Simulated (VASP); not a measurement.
# TiSe (F-43m) in VASP: settings compared

Aim: see how the results for TiSe move with the level of theory and the settings. Levels: r2SCAN, PBEsol+U. Tasks: relaxation of the atoms, single point.

All numbers are computed with VASP 6.6.1; they aren't measurements. Logs are shortened: lines on timing, memory, paths and dates and some standing lists are left out, and cuts for length are marked.

### Step 1. The crystal as given

It takes space group F-43m (No. 216, cubic). Conventional cell: a = 6.206 Å, b = 6.206 Å, c = 6.206 Å, α = 90.00°, β = 90.00°, γ = 90.00°. Ti (site symmetry -43m) has 4 Se at 2.69 Å as nearest neighbours. Around Se (site symmetry -43m) lie 4 Ti at 2.69 Å.

The cell comes from a database or a generator and needn't be the stable form of this composition.

### Step 2. Relaxation of the atoms, r2SCAN (atoms moved at random, drawn with an rms of 0.02 Å)

INCAR

```
SYSTEM = TiSe
PREC = Accurate
ENCUT = 520
EDIFF = 1E-6
ISMEAR = 0
SIGMA = 0.05
LREAL = .FALSE.
LASPH = .TRUE.
NELM = 80
ALGO = Normal
ISIF = 2
LWAVE = .FALSE.
LCHARG = .FALSE.
METAGGA = R2SCAN
LMIXTAU = .TRUE.
IBRION = 2
NSW = 60
EDIFFG = -0.01
```

KPOINTS

```
regular mesh
0
G
  6 6 6
  0 0 0
```

POSCAR

```
TiSe
1.0
    0.0000000000      3.1030036500      3.1030036500
    3.1030036500      0.0000000000      3.1030036500
    3.1030036500      3.1030036500      0.0000000000
Ti Se
1 1
Direct
    0.0005340000     -0.0038780000      0.0036300000
    0.2500890000      0.2531810000      0.2481130000
```

Potentials or basis: VASP PAW PBE potentials, release 64 (Ti_sv, Se).

The run is started by

```bash
> cat potpaw_PBE.64/Ti_sv/POTCAR potpaw_PBE.64/Se/POTCAR > POTCAR
> mpirun -np 1 vasp_std > vasp.out
```

OUTCAR:

```text
SYSTEM = TiSe
   PREC = Accurate
   ENCUT = 520
   EDIFF = 1E-6
   ISMEAR = 0
   LREAL = .FALSE.
   LASPH = .TRUE.
   NELM = 80
   ISIF = 2
   METAGGA = R2SCAN
   IBRION = 2
   NSW = 60
   EDIFFG = -0.01

 ion  position               nearest neighbor table
   1  0.001  0.996  0.004-   2 2.66   2 2.69   2 2.69   2 2.71
   2  0.250  0.253  0.248-   1 2.66   1 2.69   1 2.69   1 2.71

  LATTYP: Found a face centered cubic cell.
 ALAT       =     6.2060073000

  Lattice vectors:

 A1 = (   0.0000000000,   3.1030036500,   3.1030036500)
 A2 = (   3.1030036500,   0.0000000000,   3.1030036500)
 A3 = (   3.1030036500,   3.1030036500,   0.0000000000)

Analysis of symmetry for initial positions (statically):
=====================================================================
 Subroutine PRICEL returns:
 Original cell was already a primitive cell.

 Routine SETGRP: Setting up the symmetry group for a
 face centered cubic supercell.

 Subroutine GETGRP returns: Found  1 space group operations
 (whereof  1 operations were pure point group operations)
 out of a pool of 48 trial point group operations.

The static configuration has the point symmetry C_1 .

Analysis of symmetry for dynamics (positions and initial velocities):
=====================================================================
 Subroutine PRICEL returns:
 Original cell was already a primitive cell.

 Routine SETGRP: Setting up the symmetry group for a
 face centered cubic supercell.

 Subroutine GETGRP returns: Found  1 space group operations
 (whereof  1 operations were pure point group operations)
 out of a pool of 48 trial point group operations.

The dynamic configuration has the point symmetry C_1 .

 Subroutine INISYM returns: Found  1 space group operations
 (whereof  1 operations are pure point group operations),
 and found     1 'primitive' translations

----------------------------------------------------------------------------------------

                                     Primitive cell

  volume of cell :      59.7554

  direct lattice vectors                    reciprocal lattice vectors
     0.000000000  3.103003650  3.103003650    -0.161134197  0.161134197  0.161134197
     3.103003650  0.000000000  3.103003650     0.161134197 -0.161134197  0.161134197
     3.103003650  3.103003650  0.000000000     0.161134197  0.161134197 -0.161134197

  length of vectors
     4.388309846  4.388309846  4.388309846     0.279092615  0.279092615  0.279092615

  position of ions in fractional coordinates (direct lattice)
     0.000534000  0.996122000  0.003630000
     0.250089000  0.253181000  0.248113000

  ion indices of the primitive-cell ions
   primitive index   ion index
                 1           1
                 2           2

----------------------------------------------------------------------------------------

 KPOINTS: regular mesh

Automatic generation of k-mesh.
 Grid dimensions read from file:
 generate k-points for:    6    6    6

 Generating k-lattice:

  Cartesian coordinates                     Fractional coordinates (reciprocal lattice)
    -0.026855699  0.026855699  0.026855699     0.166666667  0.000000000  0.000000000
     0.026855699 -0.026855699  0.026855699     0.000000000  0.166666667  0.000000000
     0.026855699  0.026855699 -0.026855699     0.000000000  0.000000000  0.166666667

  Length of vectors
     0.046515436  0.046515436  0.046515436

  Shift w.r.t. Gamma in fractional coordinates (k-lattice)
     0.000000000  0.000000000  0.000000000

 Subroutine IBZKPT returns following result:
 ===========================================

 Found    112 irreducible k-points:

 Following reciprocal coordinates:
            Coordinates               Weight
  0.000000  0.000000  0.000000      1.000000
  0.166667  0.000000  0.000000      2.000000
  0.000000  0.166667  0.000000      2.000000
  0.000000  0.000000  0.166667      2.000000
  0.166667  0.166667  0.166667      2.000000
  0.333333  0.000000  0.000000      2.000000
[... 16 lines left out ...]
  0.166667 -0.166667 -0.166667      2.000000
  0.333333  0.333333  0.166667      2.000000
 [... further k-points ...]
   k-points           NKPTS =    112   k-points in BZ     NKDIM =    112   number of bands    NBANDS=     13
   number of dos      NEDOS =    301   number of ions     NIONS =      2
   total plane-waves  NPLWV =  46656
   dimension x,y,z NGX =    36 NGY =   36 NGZ =   36
   dimension x,y,z NGXF=    72 NGYF=   72 NGZF=   72
   ions per type =               1   1
   NGX,Y,Z   is equivalent  to a cutoff of  13.64, 13.64, 13.64 a.u.
   NGXF,Y,Z  is equivalent  to a cutoff of  27.28, 27.28, 27.28 a.u.
 SYSTEM =  TiSe
   PREC   = accura    normal or accurate (medium, high low for compatibility)
   ISTART =      0    job   : 0-new  1-cont  2-samecut
   ICHARG =      2    charge: 1-file 2-atom 10-const
   ISPIN  =      1    spin polarized calculation?
   LNONCOLLINEAR =      F non collinear calculations
   LSORBIT =      F    spin-orbit coupling
   LASPH  =      T    aspherical Exc in radial PAW
   ENCUT  =  520.0 eV  38.22 Ry    6.18 a.u.   8.16  8.16  8.16*2*pi/ulx,y,z
   NELM   =     80;   NELMIN=  2; NELMDL= -5     # of ELM steps
   EDIFF  = 0.1E-05   stopping-criterion for ELM
   LREAL  =      F    real-space projection
   EDIFFG = -.1E-01   stopping-criterion for IOM
   NSW    =     60    number of steps for IOM
   IBRION =      2    ionic relax: 0-MD 1-quasi-New 2-CG
   NFREE  =      1    steps in history (QN), initial steepest desc. (CG)
   ISIF   =      2    stress and relaxation
   ISYM   =      2    0-nonsym 1-usesym 2-fastsym
   POTIM  = 0.5000    time-step for ionic-motion
   TEBEG  =    0.0;   TEEND  =   0.0 temperature during run
   PSTRESS=    0.0 pullay stress
   NELECT =      18.0000    total number of electrons
   NUPDOWN=      -1.0000    fix difference up-down
   EMIN   =  10.00;   EMAX   =-10.00  energy-range for DOS
   EFERMI =   0.00;   METHOD = LEGACY
   ISMEAR =     0;   SIGMA  =   0.05  broadening in eV -4-tet -1-fermi 0-gaus
   EFERMI_NEDOS =   21; number of points for ismear=-14 and -15
   IALGO  =     38    algorithm
   IMIX   =      4    mixing-type and parameters
     AMIX     =   0.40;   BMIX     =  1.00
     AMIX_MAG =   1.60;   BMIX_MAG =  1.00
  volume/ion in A,a.u.               =      29.88       201.62
  Fermi-wavevector in a.u.,A,eV,Ry     =   1.097421  2.073826 16.385952  1.204333
  Thomas-Fermi vector in A             =   2.233781
   LORBIT       =      0    0 simple, 1 ext, 2 COOP (PROOUT), +10 PAW based schemes
   METAGGA = R2SCAN    functional components
   LHFCALC =     F    Hartree Fock is set to
   AEXX    =    0.0000 exact exchange contribution
   IVDW    =     0    specifies the selected vdW correction
   LEPSILON=     F    determine dielectric tensor
   LRPA    =     F    only Hartree local field effects (RPA)
 conjugate gradient relaxation of ions
 non-spin polarized calculation
 Gauss-broadening in eV      SIGMA  =   0.05
  energy-cutoff  :      520.00
  volume of cell :       59.76
 maximum number of plane-waves:      1639
 NGX is ok and might be reduce to    36
   NGX = 17   NGY = 17   NGZ = 17

--------------------------------------- Ionic step        1  -------------------------------------------

 number of electron      18.0000000 magnetization

 Free energy of the ion-electron system (eV)
  ---------------------------------------------------
  ext. energy  EPLUGINS =         0.00000000
  ---------------------------------------------------
  free energy    TOTEN  =       -28.14378981 eV

  energy without entropy =      -28.13501617  energy(sigma->0) =      -28.13940299

------------------------ aborting loop because EDIFF is reached ----------------------------------------

  FORCE on cell =-STRESS in cart. coord.  units (eV):
  Direction    XX          YY          ZZ          XY          YZ          ZX
  --------------------------------------------------------------------------------------
  -------------------------------------------------------------------------------------
  Total       -4.0955462     -4.1062453     -4.1085780     -0.0748407     -0.0190499      0.0674876
  in kB     -109.8109262   -110.0977941   -110.1603379     -2.0066509     -0.5107707      1.8094966
  external PRESSURE =    -110.0230194 kB  Pullay stress =       0.0000000 kB
[... 57 lines left out ...]
  energy  without entropy=      -28.1356561138  energy(sigma->0) =      -28.14001864

--------------------------------------- Ionic step        3  -------------------------------------------

 number of electron      18.0000000 magnetization

 Free energy of the ion-electron system (eV)
  ---------------------------------------------------
  ext. energy  EPLUGINS =         0.00000000
  ---------------------------------------------------
  free energy    TOTEN  =       -28.14497990 eV

  energy without entropy =      -28.13634660  energy(sigma->0) =      -28.14066325

 E-fermi :   3.8143     XC(G=0):  -8.9964

 val. band max:        3.8142698580   @ k =  -0.3333   0.5000  -0.3333
 cond. band min:       3.8143380889   @ k =   0.1667   0.1667   0.5000
 fundamental gap:      0.0000682309
 Fermi energy:         3.8142720747

 k-point     1 :       0.0000    0.0000    0.0000
  band No.  band energies     occupation
      1     -56.6534      2.00000
      2     -31.8700      2.00000
      3     -31.8698      2.00000
      4     -31.8698      2.00000
      5     -10.8510      2.00000
      6      -0.2114      2.00000
      7      -0.2105      2.00000
      8      -0.2087      2.00000
      9       3.9166      0.00379
     10       3.9167      0.00377
     11       4.2723      0.00000
     12       6.0362      0.00000
     13       6.0386      0.00000
[... 353 lines left out ...]
 k-point    24 :       0.3333    0.3333    0.1667
  band No.  band energies     occupation
      1     -56.6530      2.00000
      2     -31.8767      2.00000
      3     -31.8719      2.00000
      4     -31.8717      2.00000
      5     -10.5919      2.00000
      6      -1.1273      2.00000
      7      -0.2137      2.00000
      8      -0.1546      2.00000
      9       3.5743      2.00000
     10       4.0842      0.00000
     11       4.5762      0.00000
     12       5.1293      0.00000
     13       5.3323      0.00000

 [... further k-points ...]

------------------------ aborting loop because EDIFF is reached ----------------------------------------

  FORCE on cell =-STRESS in cart. coord.  units (eV):
  Direction    XX          YY          ZZ          XY          YZ          ZX
  --------------------------------------------------------------------------------------
  -------------------------------------------------------------------------------------
  Total       -4.1624902     -4.1624538     -4.1624474     -0.0030752      0.0008756      0.0027337
  in kB     -111.6058480   -111.6048713   -111.6047006     -0.0824540      0.0234763      0.0732973
  external PRESSURE =    -111.6051400 kB  Pullay stress =       0.0000000 kB
[... 17 lines left out ...]
  FREE ENERGIE OF THE ION-ELECTRON SYSTEM (eV)
  ---------------------------------------------------
  free  energy   TOTEN  =       -28.1449799039 eV

  energy  without entropy=      -28.1363465982  energy(sigma->0) =      -28.14066325

 reached required accuracy - stopping structural energy minimisation
```

Wall time 12 min (1 thread of AMD EPYC 9R45 (Zen 5), shared host); peak memory 0.26 GiB.

What came out:

| Quantity | Value |
| --- | --- |
| Free energy | -28.1450 eV |
| Energy gained by relaxing | 0.6 meV/atom |
| Ionic steps | 3 |
| Pressure after relaxing | -11.2 GPa |
| Largest force after relaxing | 0.004 eV/Å |
| Band gap on the k mesh | none (metal or under the smearing width) |

Forces in eV/Å, atoms in the order of the input:
```
Ti  -0.001 -0.002  0.003
Se   0.001  0.002 -0.003
```

The path:
```csv
step,energy change (eV),largest force (eV/Å),pressure (GPa)
1,0.0000,0.0852,-11.00
2,-0.0006,0.0592,-11.15
3,-0.0012,0.0037,-11.16
```

Final structure:
```xyz
2
Lattice="0.0000 3.1030 3.1030 3.1030 0.0000 3.1030 3.1030 3.1030 0.0000" Properties=species:S:1:pos:R:3 pbc="T T T"
Ti    3.1047    0.0040    3.1025
Se    1.5530    1.5548    1.5518
```

Caveat: the PAW data sets were made with another functional, which shifts forces and pressure a little.

### Step 3. Single point, PBEsol+U

INCAR

```
SYSTEM = TiSe
ALGO     = Normal         ! electronic algorithm
EDIFF    = 1E-6           ! SCF threshold, eV
ENCUT    = 520            ! plane-wave cutoff, eV
GGA      = PS             ! functional
ISIF     = 2              ! what is computed and relaxed
ISMEAR   = 0              ! smearing method
LASPH    = .True.         ! aspherical terms in the spheres
LCHARG   = .False.        ! write CHGCAR
LDAU     = .True.         ! DFT+U
LDAUJ    = 0 0          
LDAUL    = 2 -1           ! shell
LDAUPRINT= 1            
LDAUTYPE = 2            
LDAUU    = 4 0            ! U, eV
LMAXMIX  = 4              ! l up to which the mixer works
LREAL    = .False.        ! projectors in reciprocal space
LWAVE    = .False.        ! write WAVECAR
NELM     = 80             ! most SCF steps
PREC     = Accurate       ! precision mode
SIGMA    = 0.05           ! smearing width, eV
```

KPOINTS

```
k-points
0
Gamma
  5 5 5
  0 0 0
```

POSCAR

```
TiSe
1.0
    0.0000000000      3.1030036500      3.1030036500
    3.1030036500      0.0000000000      3.1030036500
    3.1030036500      3.1030036500      0.0000000000
Ti Se
1 1
Direct
    0.0000000000      0.0000000000      0.0000000000
    0.2500000000      0.2500000000      0.2500000000
```

Potentials or basis: VASP PAW PBE potentials, release 64 (Ti_sv, Se).

The run is started by

```bash
> cat potpaw_PBE.64/Ti_sv/POTCAR potpaw_PBE.64/Se/POTCAR > POTCAR
> mpirun -np 1 vasp_std > vasp.out
```

OUTCAR:

```text
SYSTEM = TiSe
   EDIFF = 1E-6
   ENCUT = 520
   GGA = PS
   ISIF = 2
   ISMEAR = 0
   LASPH = .True.
   LREAL = .False.
   NELM = 80
   PREC = Accurate

 ion  position               nearest neighbor table
   1  0.000  0.000  0.000-   2 2.69   2 2.69   2 2.69   2 2.69
   2  0.250  0.250  0.250-   1 2.69   1 2.69   1 2.69   1 2.69

  LATTYP: Found a face centered cubic cell.
 ALAT       =     6.2060073000

  Lattice vectors:

 A1 = (   0.0000000000,   3.1030036500,   3.1030036500)
 A2 = (   3.1030036500,   0.0000000000,   3.1030036500)
 A3 = (   3.1030036500,   3.1030036500,   0.0000000000)

Analysis of symmetry for initial positions (statically):
=====================================================================
 Subroutine PRICEL returns:
 Original cell was already a primitive cell.

 Routine SETGRP: Setting up the symmetry group for a
 face centered cubic supercell.

 Subroutine GETGRP returns: Found 24 space group operations
 (whereof 24 operations were pure point group operations)
 out of a pool of 48 trial point group operations.

The static configuration has the point symmetry T_d .

Analysis of symmetry for dynamics (positions and initial velocities):
[... 196 lines left out ...]
      5     -10.2350      2.00000
      6       0.0842      2.00000
      7       0.0842      2.00000
      8       0.0842      2.00000
      9       3.7173      2.00000
     10       4.2989      0.00000
     11       4.2989      0.00000
     12       5.9826      0.00000
     13       5.9826      0.00000
[... 130 lines left out ...]
  band No.  band energies     occupation
      1     -55.0783      2.00000
      2     -31.3984      2.00000
      3     -31.3949      2.00000
      4     -31.3933      2.00000
      5      -9.7924      2.00000
      6      -0.9594      2.00000
      7      -0.4088      2.00000
      8       0.1052      2.00000
      9       3.2441      2.00000
     10       3.8723      1.98561
     11       4.4662      0.00000
     12       4.6653      0.00000
     13       5.2047      0.00000

------------------------ aborting loop because EDIFF is reached ----------------------------------------

  FORCE on cell =-STRESS in cart. coord.  units (eV):
  Direction    XX          YY          ZZ          XY          YZ          ZX
  --------------------------------------------------------------------------------------
  -------------------------------------------------------------------------------------
  Total       -4.0814261     -4.0814261     -4.0814261      0.0000000      0.0000000      0.0000000
  in kB     -109.4323356   -109.4323356   -109.4323356      0.0000000      0.0000000      0.0000000
  external PRESSURE =    -109.4323356 kB  Pullay stress =       0.0000000 kB

 VOLUME and BASIS-vectors are now :
 -----------------------------------------------------------------------------
  energy-cutoff  :      520.00
  volume of cell :       59.76
      direct lattice vectors                 reciprocal lattice vectors
     0.000000000  3.103003650  3.103003650    -0.161134197  0.161134197  0.161134197
     3.103003650  0.000000000  3.103003650     0.161134197 -0.161134197  0.161134197
     3.103003650  3.103003650  0.000000000     0.161134197  0.161134197 -0.161134197

 POSITION                                       TOTAL-FORCE (eV/Angst)
 -----------------------------------------------------------------------------------
      0.00000      0.00000      0.00000         0.000000      0.000000     -0.000000
      1.55150      1.55150      1.55150        -0.000000     -0.000000      0.000000
 -----------------------------------------------------------------------------------
    total drift:                                0.000000      0.000000      0.000000

  FREE ENERGIE OF THE ION-ELECTRON SYSTEM (eV)
  ---------------------------------------------------
  free  energy   TOTEN  =        -9.7783815789 eV

  energy  without entropy=       -9.7755514658  energy(sigma->0) =       -9.77696652
```

stdout:

```text
POSCAR found type information on POSCAR TiSe
 POSCAR found :  2 types and       2 ions
 scaLAPACK will be used
 -----------------------------------------------------------------------------
|                                                                             |
|                                                                             |
|     You enforced a specific xc type in the INCAR file but a different       |
|     I HOPE YOU KNOW WHAT YOU ARE DOING!                                     |
|                                                                             |
 -----------------------------------------------------------------------------

 LDA part: xc-table for (Slater+PW92), standard interpolation
 POSCAR, INCAR and KPOINTS ok, starting setup
 FFT: planning ... GRIDC
 FFT: planning ... GRID_SOFT
 FFT: planning ... GRID
 WAVECAR not read
 entering main loop
```

Wall time 9 s (1 thread of AMD EPYC 9R45 (Zen 5), shared host); peak memory 0.17 GiB.

Results:

```
Free energy            : -9.7784 eV
Pressure               : -10.9 GPa
Band gap on the k mesh : none (metal or under the smearing width)
```

Eigenvalues of the final occupation matrices:
| site | spin | trace | eigenvalues |
| --- | --- | --- | --- |
| site 1 d | 1 | 0.88 | 0.09 0.09 0.23 0.23 0.23 |
| site 1 d | 2 | 0.88 | 0.09 0.09 0.23 0.23 0.23 |

Caveat: the PAW data sets were made with another functional, which shifts forces and pressure a little; U without spin polarisation on a metal has little footing.

### Step 4. The reference run

An earlier run on the cell as given: functional PBE; potentials or basis VASP PAW PBE potentials, release 64 (Ti_sv, Se); cutoff 520 eV; k mesh 8 × 8 × 8; occupations fermi-dirac, width 0.05 eV; no spin polarisation.

- Pressure: -9.8 GPa
- Band gap on the k mesh: none (metal or under the smearing width)

### Step 5. Overview

```tsv
task	level	U	cell	k mesh	smearing	gap on the mesh (eV)	pressure (GPa)
relaxation of the atoms	r2SCAN	-	atoms relaxed from: atoms moved at random, drawn with an rms of 0.02 Å	6 × 6 × 6	gaussian 0.05 eV	none	-11.2
single point	PBEsol+U	Ti d U = 4 eV	as given	5 × 5 × 5	gaussian 0.05 eV	none	-10.9
single point	PBE	-	as given	8 × 8 × 8	fermi-dirac 0.05 eV	none	-9.8
```

Alike in all rows: potentials or basis VASP PAW PBE potentials, release 64 (Ti_sv, Se); no spin polarisation; cutoff (eV) 520.

Caveats: the PAW data sets were made with another functional, which shifts forces and pressure a little (some runs); U without spin polarisation on a metal has little footing (some runs).

Absolute energies hang on the potentials; compare differences alone.
